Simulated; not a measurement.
# Two states of VF2

```yaml
crystal:
  lattice:
    - [4.89053, 0.00000, 0.00000]
    - [0.00000, 4.89053, 0.00000]
    - [0.00000, 0.00000, 3.21480]
  atoms:
    - { symbol: V, position: [0.00000, 0.00000, 0.00000] }
    - { symbol: V, position: [0.50000, 0.50000, 0.50000] }
    - { symbol: F, position: [0.30400, 0.30400, 0.00000] }
    - { symbol: F, position: [0.69600, 0.69600, 0.00000] }
    - { symbol: F, position: [0.80400, 0.19600, 0.50000] }
    - { symbol: F, position: [0.19600, 0.80400, 0.50000] }
```

The numbers come from plane-wave PAW DFT: r2SCAN, with U_eff = 3.38 eV on V d (all-electron-ortho-atomic projectors), 500 eV, 5×5×7 Γ-centred k points, fermi-dirac occupations (width 0.1 eV). Nothing was relaxed.

State A: V1 up, V2 up (collinear spin). State B: V1 up, V2 down (collinear spin).

Task: Which state is lower, and how do they differ?

Result: State A is lower by 1.2 meV an atom at zero smearing.

```csv
state,free energy (meV/atom),largest moment in a small sphere (μB),net moment (μB/cell),gap on mesh (eV),pressure (GPa),largest force (eV/Å)
A,0.0,2.32,6.00,2.95,0.3,0.02
B,1.2,2.31,0.00,3.89,0.3,0.01
```

Origin: a known structure type with other elements, at an estimated volume, so it need not be a known compound. Caveats: an odd or shifted mesh can miss the band edges, so this level's true gap may be smaller.

Cost: of two timed runs behind this (inputs of 6 atoms), the shorter took 70 s of wall time and the longer 72 s, on one thread (processor not recorded). The program was a development build.
